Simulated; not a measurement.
## Structures of Ba$_{3}$Ir: which is lowest?

Plane-wave DFT with scalar-relativistic PAW potentials, cutoff 420 eV, Γ-centred meshes chosen by cell and gap, Gaussian smearing with energies taken to zero width. Every cell was relaxed (cell and atoms) in a run of its own, within the symmetry of its start. Functional: PBE.

Relaxed structures (starts from databases or built by putting these elements on another compound's sites):
A. I4/mmm, 4 atoms in the computed cell, a = 5.670 Å, c = 8.308 Å; sites (symmetry × multiplicity) Ba -4m2 × 4 + 4/mmm × 2, Ir 4/mmm × 2; start: built
B. Pm-3m, 4 atoms in the computed cell, a = 6.146 Å; sites (symmetry × multiplicity) Ba 4/mm.m × 3, Ir m-3m × 1; start: built

Question: Rank them by energy. Could pressure change the order?

Answer:
| structure | group | E − E(lowest) (meV/atom) | V (Å³/atom) | gap on mesh (eV) |
| --- | --- | --- | --- | --- |
| B | Pm-3m | 0.0 | 58.05 | 0.00 |
| A | I4/mmm | 326 | 33.39 | 0.00 |

B is lowest, 326 meV/atom under A. A is denser by 24.66 Å³/atom, so pressure favours it: ΔE/ΔV, with ΔE in eV and 1 eV/Å³ = 160.2 GPa, gives about 2.1 GPa for equal enthalpy if both cells were rigid, a rough figure since the two compress differently. Other structures may lie lower than all of these, and vibrations aren't counted.

Spin-orbit coupling is left out, which matters for the bands of heavy elements.

Time and hardware: of two timed runs behind this (PBE cell relaxation; inputs of 4 atoms), the shorter took 41 s of wall time and the longer 11 min, on one thread of Intel Xeon 6975P-C (Granite Rapids). Launch command: `dft run input.yaml --threads 1 --pin off --max-ram 2560MiB --backend cpu --events-out ev --progress --plain --runs-dir out`. The hosts were shared with other jobs. The program was a development build.
